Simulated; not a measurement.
**Is this InGa₃N₄ structure stable?**

The cell was found from a structure generator's guess, not taken from experiment.

Method: DFT PBE, scalar-relativistic, plane waves, PAW. Cutoff 420 eV, Γ-centred 8×8×4 mesh (8-atom cell), Gaussian smearing of 0.02 eV, no spin polarisation.

```
CELL_PARAMETERS angstrom
3.29411 0.00000 0.00000
0.00000 3.29411 0.00000
0.00000 0.00000 9.39751
ATOMIC_POSITIONS crystal
In 0.00000 0.00000 0.00000
Ga 0.50000 0.50000 0.26405
Ga 0.00000 0.00000 0.50000
Ga 0.50000 0.50000 0.73594
N 0.50000 0.00000 0.14743
N 0.00000 0.50000 0.38215
N 0.50000 0.00000 0.61785
N 0.00000 0.50000 0.85257
```

The zero of energy is the elements' standard structures at the same level (N₂ as a molecule); no fitted shifts are applied.

**Question.** These tests were run: energy against the elements; random kick, then relaxation without symmetry; phonons on a 2×2×1 q mesh; elastic tensor. What do they show?

**Answer.**

```json
{"test": "energy against the elements", "result": "−0.262 eV/atom"}
{"test": "random kick, then relaxation without symmetry", "result": "returns"}
{"test": "phonons on a 2×2×1 q mesh", "result": "no imaginary mode on the mesh"}
{"test": "elastic tensor", "result": "least eigenvalue 51 GPa"}
```

It fails none of these tests. Other phases of the system weren't compared here, so this isn't yet thermodynamic stability.

The kick test ran on a coarse mesh. The run for the phonons used an 8×8×4 k mesh. The run for the elastic tensor used an 8×8×4 k mesh.

Wall times, where recorded: PBE single point (8 atoms), 1.2 s; PBE cell relaxation (8 atoms), 6 s; PBE elastic-constant run (8 atoms), 3.7 min; PBE phonon run, 6.7 min. They ran on 4 threads of Intel Xeon 6975P-C (Granite Rapids). The times give a sense of scale, and aren't a controlled comparison. The hosts were shared with other jobs. The program was a development build.
